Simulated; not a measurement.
All cells below were computed with PBE (plane-wave PAW, no spin polarisation, atoms fixed as given).

Task: Rank them by formation energy per atom at these unrelaxed geometries, against the elements' usual phases, most negative first.
A.
LaCuGe (420 eV, 9×9×5 mesh on the cell that ran, as a rule the primitive one, gaussian 0.075 eV)
```cif
data_structure
_symmetry_space_group_name_H-M 'P6_3/mmc'
_symmetry_Int_Tables_number 194
_cell_length_a 4.3406
_cell_length_b 4.3406
_cell_length_c 7.9802
_cell_angle_alpha 90.000
_cell_angle_beta 90.000
_cell_angle_gamma 120.000
_cell_volume 130.21
loop_
_atom_site_label
_atom_site_type_symbol
_atom_site_symmetry_multiplicity
_atom_site_Wyckoff_symbol
_atom_site_fract_x
_atom_site_fract_y
_atom_site_fract_z
_atom_site_occupancy
Ge1 Ge 2 d 0.33333 0.66667 0.75000 1
La1 La 2 a 0.00000 0.00000 0.50000 1
Cu1 Cu 2 c 0.33333 0.66667 0.25000 1
```
B.
ScF3 (420 eV, 6×6×6 mesh on the cell that ran, as a rule the primitive one, fermi-dirac 0.1 eV)
Space group R-3c:H (No. 167). a = 5.602 Å, b = 5.602 Å, c = 14.065 Å, α = 90.00°, β = 90.00°, γ = 120.00°
```json
{"atom": "F", "site": "18e", "symmetry": ".2", "x": "0.8936", "y": "0.6667", "z": "0.4167"}
{"atom": "Sc", "site": "6b", "symmetry": "-3.", "x": "0.0000", "y": "0.0000", "z": "0.5000"}
```
C.
HfSi2 (420 eV, 11×11×8 mesh on the cell that ran, as a rule the primitive one, methfessel-paxton 0.272 eV)
```
Hf Si
1.0
     3.67903    0.00000    0.00000
    -1.83951    3.18613    0.00000
     0.00000    0.00000    4.07739
Hf Si
1 2
Direct
  0.00000 0.00000 0.00000
  0.33330 0.66670 0.50000
  0.66660 0.33330 0.50000
```

Result: B (-3.96 eV), A (-0.67 eV), C (0.20 eV).

Origins: LaCuGe, a known structure type with other elements, at an estimated volume; HfSi2, a known structure type with other elements, at an estimated volume; ScF3, a known structure type with other elements, at an estimated volume. Caveats for one or more cells: wide smearing.

Timing: 3 timed runs behind this (inputs of 3 to 8 atoms) took 46 to 75 s of wall time each, on one thread (processor not recorded). The program was a development build.
